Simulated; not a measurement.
Energy ranking of Ge3PdRu structures

All numbers below come from an electronic-structure code, DFT PBE, scalar-relativistic, plane waves, PAW. All cells share a 420 eV cutoff and Γ-centred k meshes spaced at most about 0.3 Å⁻¹ (about 0.25 or finer for metals, 2π included). Spin is collinear in cells that carry moments; the others ran without spin or lost their moments.

The zero of energy is the elements' standard structures at the same level; no fitted shifts are applied.

Temperature and zero-point effects are left out. Larger cells and other orderings weren't all tried, so the list isn't exhaustive. Another magnetic order may lie lower.

Invented guesses were relaxed alike, and ends that match in structure, energy and magnetic state were merged. ΔE counts from the first row. Coordination counts Ge atoms around Pd and Ru (those within 1.25 times the shortest such distance or 1.15 times the sum of covalent radii; the shortest distance is added where it is long for a bond). The ends were matched against large subsets of the Crystallography Open Database and the Materials Project, so a missing match doesn't prove that a structure is unreported.

```csv
#,reached from,type and space group,atoms,Å³/atom,coordination,ΔE (meV/atom),gap on mesh (eV),moments,in databases
1,random cell,P4/mmm (No. 123),5,23.5,"Ru 6, Pd 4",0,0.00,none,no match
2,SrPdO3 type (Pm-3m),"antiperovskite, Pm-3m (No. 221)",5,21.2,"Ru 6, Pd 12 from 3.3 Å",91,0.00,none,no match
3,random cell,P6/mmm (No. 191),5,23.8,"Ru 6, Pd 12 from 3.6 Å",476,0.00,none,no match
4,EuH3Pd type (Pm-3m),"antiperovskite, Pm-3m (No. 221)",5,21.7,"Pd 6, Ru 12 from 3.4 Å",710,0.00,"parallel, 2.0 μB",no match
```

The lowest: Space group P4/mmm (No. 123), tetragonal, a = 4.973 Å, c = 4.747 Å. Ge on a site of symmetry mmm has 2 Pd at 2.49 Å and 2 Ru at 2.49 Å; around Ge on a site of symmetry 4/mmm lie 2 Ru at 2.37 Å; around Ru lie 6 Ge at 2.37–2.49 Å; around Pd lie 4 Ge at 2.49 Å. Its energy over the elements is +0.25 eV/atom. A positive value: parting into the elements would lower its energy. An observed structure of this formula, if there is one, may be missing.

```yaml
crystal:
  lattice:
    - [4.97300, 0.00000, 0.00000]
    - [0.00000, 4.97300, 0.00000]
    - [0.00000, 0.00000, 4.74662]
  atoms:
    - { symbol: Ge, position: [0.00000, 0.50000, 0.00000] }
    - { symbol: Ge, position: [0.50000, 0.00000, 0.00000] }
    - { symbol: Ge, position: [0.50000, 0.50000, 0.50000] }
    - { symbol: Ru, position: [0.50000, 0.50000, 0.00000] }
    - { symbol: Pd, position: [0.00000, 0.00000, 0.00000] }
```

The second: Space group Pm-3m (No. 221), cubic, a = 4.731 Å. Around Ge lie 2 Ru at 2.37 Å, 4 Pd at 3.35 Å and 8 Ge at 3.35 Å; Ru has 6 Ge at 2.37 Å; Pd is surrounded by 12 Ge at 3.35 Å. Counting Ge atoms around Pd and Ru, the first has Ru 6, Pd 4 and the second has Ru 6, Pd 12 from 3.3 Å. Cells relaxed within their symmetry can be saddle points. Some types were kept out of the candidates beforehand, so the set may lack a known form.
